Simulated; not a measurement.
# TaTe2: the cost of one run

Program: an electronic-structure code. Level of theory: DFT PBE+D3(BJ), scalar-relativistic, plane waves, PAW. These are calculated values, not measurements.

18 further runs of the same task are left out: 18 set aside as unsound or not needed.

## 1. The structure to begin with

Symmetry: P-3m1, No. 164, trigonal system. The conventional cell has a = 3.437 Å, b = 3.437 Å, c = 32.000 Å, α = 90.00°, β = 90.00°, γ = 120.00°. Around Ta (site symmetry -3m) lie 6 Te at 2.72 Å. Around Te (site symmetry 3m) lie 3 Ta at 2.72 Å.

Structure file:

```cif
data_structure
_symmetry_space_group_name_H-M 'P-3m1'
_symmetry_Int_Tables_number 164
_cell_length_a 3.4370
_cell_length_b 3.4370
_cell_length_c 32.0000
_cell_angle_alpha 90.000
_cell_angle_beta 90.000
_cell_angle_gamma 120.000
_cell_volume 327.37
loop_
_atom_site_label
_atom_site_type_symbol
_atom_site_symmetry_multiplicity
_atom_site_Wyckoff_symbol
_atom_site_fract_x
_atom_site_fract_y
_atom_site_fract_z
_atom_site_occupancy
Ta1 Ta 1 b 0.00000 0.00000 0.50000 1
Te1 Te 2 d 0.33333 0.66667 0.55797 1
```

This is the geometry of the first run shown, built on a cell relaxed beforehand with the same method.

## 2. The scan

Atoms count from 1 in the order of the input.

The lattice constant and the thickness of a sheet are varied, nothing relaxed.

First coordinate, lattice constant a of the sheet (both vectors scaled alike): 7 values from 3.437 to 3.799 Å. Second coordinate, thickness: height of Te2 above Te3, all heights scaled alike: 7 values from 3.469 to 3.951 Å.

Nothing else is relaxed. Points are written as (first, second).

## 3. The run at (3.437 Å, 3.710 Å)

The sheet is isolated along c: the input cuts the Coulomb interaction between periodic copies.

The input, input.yaml:

```yaml
crystal:
  lattice:
    - [3.437, 0.0, 0.0]
    - [-1.7185, 2.9765293128, 0.0]
    - [0.0, 0.0, 32.0]
  atoms:
    - { symbol: Ta, position: [0.0, 0.0, 0.5] }
    - { symbol: Te, position: [0.3333333333, 0.6666666667, 0.55796875] }
    - { symbol: Te, position: [0.6666666667, 0.3333333333, 0.44203125] }
  periodic: [true, true, false]
basis:
  ecutwfc: 420
kpoints:
  mp_grid: { grid: [15, 15, 1] }
hamiltonian:
  xc: pbe
  dispersion: d3bj
scf:
  occupations: { method: gaussian, width: 0.1 }
output:
  forces: true
  stress: true
  eigenvalues: true
```

On the command line:

```console
$ dft run input.yaml --threads 1 --pin off --max-ram 3072MiB --backend cpu --events-out ev --progress --plain --runs-dir out
```

Q: Estimate wall time and peak memory on 1 thread of Arm Neoverse V2, shared host.

About 11 s, with a peak of 0.56 GiB.
